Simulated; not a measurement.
Working through a ranking of structure types by relaxed energy of ScPd3 on several prototypes

Computed with an electronic-structure code through its Python package.

Typed at the interpreter:
```pycon
>>> import warnings
>>> import dft as az
>>> import numpy as np
>>> import pandas as pd
>>> import spglib
>>> SETTINGS = {
...     "cutoff": 470,
...     "xc": "pbesol",
...     "k_spacing": 0.33,
...     "smearing": "gaussian",
...     "smearing_width": 0.1,
... }
>>> def reo3(first, second, a):
...     return (
...         az.Lattice.cubic(a)
...         .space_group(221)
...         .atom(first, [0, 0, 0])
...         .atom(second, [0.5, 0, 0])
...     )
...
>>> def cu3au(a_site, b_site, a):
...     return (
...         az.Lattice.cubic(a)
...         .space_group(221)
...         .atom(a_site, [0, 0, 0])
...         .atom(b_site, [0, 0.5, 0.5])
...     )
...
>>> def fe3al(first, second, a):
...     return (
...         az.Lattice.fcc(a)
...         .space_group(225)
...         .atom(first, [0, 0, 0])
...         .atom(second, [0.5, 0.5, 0.5])
...         .atom(second, [0.25, 0.25, 0.25])
...         .primitive()
...     )
...
>>> def ground_state(name, crystal):
...     calc = (
...         crystal.calculation()
...         .basis(SETTINGS["cutoff"])
...         .functional(SETTINGS["xc"])
...         .kpoints(spacing=SETTINGS["k_spacing"])
...         .occupations(SETTINGS["smearing"], width=SETTINGS["smearing_width"])
...         .stress()
...         .band_table()
...     )
...     calc = calc.relax(force_tolerance=0.01, max_steps=40, cell=True)
...     return calc.run(threads=1)
...
>>> def relaxed_twice(name, crystal):
...     # the second pass draws mesh and plane waves anew for the relaxed cell
...     first = ground_state(name, crystal)
...     again = az.Crystal(lattice=az.Lattice.of(first.lattice.cell_ang))
...     for site in first.report["lattice"]["sites"]:
...         again = again.atom(site["symbol"], site["position_frac"])
...     return ground_state(name, again)
...
>>> def space_group(outcome):
...     sites = outcome.report["lattice"]["sites"]
...     kinds = sorted({site["symbol"] for site in sites})
...     cell = (outcome.lattice.cell_ang, [site["position_frac"] for site in sites], [kinds.index(site["symbol"]) for site in sites])
...     return spglib.get_spacegroup(cell, symprec=0.01)
...
>>> def volume_per_atom(outcome):
...     return abs(np.linalg.det(outcome.lattice.cell_ang)) / len(outcome.lattice.sites)
...
>>> def pressure_gpa(outcome):
...     return float(np.trace(outcome.report["stress_gpa"]) / 3)
...
>>> # a is a first guess in angstrom
>>> warnings.simplefilter("ignore", az.DeckWarning)
>>> phases = {}
>>> phases["ReO3"] = reo3("Sc", "Pd", 4.35)
>>> phases["Cu3Au"] = cu3au("Sc", "Pd", 3.98)
>>> phases["Fe3Al"] = fe3al("Sc", "Pd", 6.32)
>>> done = {name: relaxed_twice(name, crystal) for name, crystal in phases.items()}

>>> energy = {name: o.report["energy_sigma0_ev"] / len(o.lattice.sites) for name, o in done.items()}
>>> lowest = min(energy.values())
>>> rows = [(name, len(o.lattice.sites), 1000 * (energy[name] - lowest), space_group(o), volume_per_atom(o), pressure_gpa(o)) for name, o in done.items()]
>>> rows.sort(key=lambda row: row[2])
>>> print(pd.DataFrame(rows, columns=["phase", "atoms", "dE (meV/atom)", "space group", "V (A^3/atom)", "P (GPa)"]).round(4).to_string(index=False))
phase  atoms  dE (meV/atom) space group  V (A^3/atom)  P (GPa)
Cu3Au      4         0.0000 Pm-3m (221)       15.2648   0.0193
Fe3Al      4       182.7313 Fm-3m (225)       15.6981  -0.0085
 ReO3      4      1775.7796 Pm-3m (221)       26.7518  -0.0050
```

Caveats:
- Pressure is positive in compression.
- The cells are built on prototypes, so most aren't the phase found in nature. Rows bear the name of their start, and a relaxation keeps or raises the symmetry. Differences under about 40 meV an atom lie within the error of mesh and functional.
- The whole script took 48 s on 1 thread of Arm Neoverse V2, on a shared host, peak memory 0.51 GiB.

(Lines on the test bed's own set-up are left out of the output.)
